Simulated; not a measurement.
**Ordered cells of (Na,K)Cl on the rocksalt lattice**

Small ordered supercells, each relaxed with r2SCAN; x is the share of K. They stand for particular orderings, not for the random alloy. All cells are spin-unpolarised, without nuclear motion, and some may be hypothetical.

- KNaCl₂ (R-3m, 4 atoms): the symmetry is R-3m (No. 166, trigonal); a = 4.186 Å, c = 20.834 Å in the conventional setting, 26.35 Å³ an atom. Around Na lie 6 Cl at 2.87 Å; around K lie 6 Cl at 3.09 Å; around Cl lie 3 Na at 2.87 Å and 3 K at 3.09 Å.
- KNaCl₂ (P4/mmm, 4 atoms): it is tetragonal, P4/mmm (No. 123); a = 4.254 Å, c = 6.012 Å in the conventional setting, 27.20 Å³ an atom. Na has 6 Cl at 3.01 Å; Cl has 2 Na at 3.01 Å and 4 K at 3.01 Å; K has 6 Cl at 3.01 Å; Cl has 2 K at 3.01 Å and 4 Na at 3.01 Å.

The end members (d direct, i indirect):

| cell | x | volume (Å³/atom) | gap, PBE (eV) | gap, r2SCAN (eV) |
| --- | --- | --- | --- | --- |
| NaCl (rocksalt) | 0 | 22.02 | 5.18 d (Γ) | 5.98 d (Γ) |
| KCl (rocksalt) | 1 | 31.10 | 5.19 d (Γ) | 5.83 d (Γ) |

**Question.** Estimate the gaps of KNaCl₂ (R-3m, 4 atoms), x = 0.500, and set its volume against the straight line.

**Answer.** 26.35 Å³ an atom (-0.8 % from the straight line); PBE 5.10 d (Γ), r2SCAN 5.79 d (Γ) eV. The r2SCAN gap lies 0.11 eV below the line, a bowing of 0.44 eV for this cell.

**Question.** Estimate the gaps of KNaCl₂ (P4/mmm, 4 atoms), x = 0.500, and set its volume against the straight line.

**Answer.** 27.20 Å³ an atom (+2.4 % from the straight line); PBE 4.77 d (Γ), r2SCAN 5.49 d (Γ) eV. The r2SCAN gap lies 0.41 eV below the line, a bowing of 1.65 eV for this cell.

**Question.** Which of the orderings at x = 0.500 has the lowest r2SCAN energy?

**Answer.** KNaCl₂ (R-3m, 4 atoms); above it KNaCl₂ (P4/mmm, 4 atoms) by 33 meV an atom.

Run times: 17 timed runs behind this (inputs of 2 to 4 atoms) took 0.66 s to 1.9 min of wall time each (median 5.1 s), on 2 to 4 threads of various Arm Neoverse and Intel Xeon processors (where recorded). For example: PBE band structure (4 runs), 0.66 to 28 s each; r2SCAN single point (4 runs), 1.2 to 53 s each; PBE relaxation (4 runs), 1.7 to 51 s each; r2SCAN relaxation (4 runs), 3 s to 1.9 min each. Each time covers all that its run computed. Some hosts were shared, so the times are rough. The program was a development build.
